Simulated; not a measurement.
Theory: DFT PBE, scalar-relativistic, plane waves, PAW. Settings: cutoff 420 eV, Γ-centred meshes spaced at most about 0.3 Å⁻¹, and about 0.25 Å⁻¹ or finer for metals (2π included), Gaussian smearing. No spin polarisation.

These are static total energies at zero pressure.

**Question.** Which of these relaxed structures of Ge2As3 is the lowest in energy?
A.

Space group P-3m1 (No. 164). a = 4.499 Å, b = 4.499 Å, c = 6.809 Å, α = 90.00°, β = 90.00°, γ = 120.00°
```json
{"atom": "Ge", "site": "2d", "symmetry": "3m.", "x": "0.3333", "y": "0.6667", "z": "0.1432"}
{"atom": "As", "site": "1a", "symmetry": "-3m.", "x": "0.0000", "y": "0.0000", "z": "0.0000"}
{"atom": "As", "site": "2d", "symmetry": "3m.", "x": "0.3333", "y": "0.6667", "z": "0.5221"}
```

B.

Space group R-3m:H (No. 166). a = 3.837 Å, b = 3.837 Å, c = 23.937 Å, α = 90.00°, β = 90.00°, γ = 120.00°
| atom | site | symmetry | x | y | z |
| --- | --- | --- | --- | --- | --- |
| Ge | 6c | 3m | 0.6667 | 0.3333 | 0.7310 |
| As | 3a | -3m | 0.0000 | 0.0000 | 0.0000 |
| As | 6c | 3m | 0.3333 | 0.6667 | 0.8648 |

**Answer.** B. The other, A, lies 139 meV/atom higher. Forms: B tetradymite type, R-3m; A P-3m1. Counting As atoms around Ge (those within 1.25 times the shortest such distance or 1.15 times the sum of covalent radii, 1.27 where that leaves under three): B has Ge 6; A has Ge 4. A holds As–As nets (shortest 2.62 Å); in B the shortest As–As distance is 2.68 Å, near bonding range too. Both come from invented guesses. The lowest form computed isn't among them: it has space group P1 (No. 1), 24.5 Å³/atom and lies 31 meV/atom below the best shown. Even the lowest of the cells shown lies +0.12 eV/atom against the elements.

In R-3m, P-3m1 an odd number of electrons in the primitive cell allows no gap without spin; a larger cell or a magnetic state could open one. Cells relaxed within their symmetry can be saddle points. Some types were kept out of the candidates beforehand, so the set may lack a known form.
